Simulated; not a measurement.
The calculation used an electronic-structure code, DFT PBE, scalar-relativistic, plane waves, PAW. All cells share a 420 eV cutoff and Γ-centred k meshes spaced at most about 0.3 Å⁻¹ (about 0.25 or finer for metals, 2π included). Spin is collinear in cells that carry moments; the others ran without spin or lost their moments.

All energies are static (0 K, no zero-point motion).

Compare these two cells of Sr₄AuN₃, each relaxed at this level.

A. (parallel moments up to 0.6 μB)

```xyz
8
Lattice="-2.8766 2.8766 5.4721 2.8766 -2.8766 5.4721 2.8766 2.8766 -5.4721" Properties=species:S:1:pos:R:3 pbc="T T T"
Sr    0.0000    0.0000    3.0541
Sr    0.0000    0.0000    7.8900
Sr    0.0000    2.8766    0.0000
Sr    2.8766    0.0000    0.0000
Au    0.0000    0.0000    0.0000
N     0.0000    2.8766    2.7360
N     2.8766    0.0000    2.7360
N     0.0000    0.0000    5.4721
```

B. (no moments)

```xyz
8
Lattice="4.9124 0.0000 0.0000 0.0000 4.9124 0.0000 0.0000 0.0000 8.3165" Properties=species:S:1:pos:R:3 pbc="T T T"
Sr    2.4562    0.0000    1.6385
Sr    0.0000    2.4562    6.6780
Sr    0.0000    2.4562    1.6385
Sr    2.4562    0.0000    6.6780
Au    2.4562    2.4562    4.1582
N     2.4562    2.4562    6.2159
N     2.4562    2.4562    2.1005
N     0.0000    0.0000    0.0000
```

Question: Which form is favoured at zero pressure, and by what margin per atom?

Answer: B is lower, by 124 meV/atom. A has space group I4/mmm (No. 139), 22.6 Å³/atom and no gap on its mesh; B has space group P4/mmm (No. 123), 25.1 Å³/atom and no gap. Counting N atoms around Au and Sr (those within 1.25 times the shortest such distance or 1.15 times the sum of covalent radii; a plus sign parts nearer from farther groups; the shortest distance is added where it is long for a bond; a slash parts the counts of unlike sites), A has Sr 4/1+4, Au 12 from 4.0 Å and B has Sr 2+2, Au 2. Their magnetic states differ too. The lower one is the more open, so pressure narrows the difference. Both come from invented guesses.

Spin–orbit coupling, which can matter for Au, is left out. Another magnetic order may lie lower. Cells relaxed within their symmetry can be saddle points.
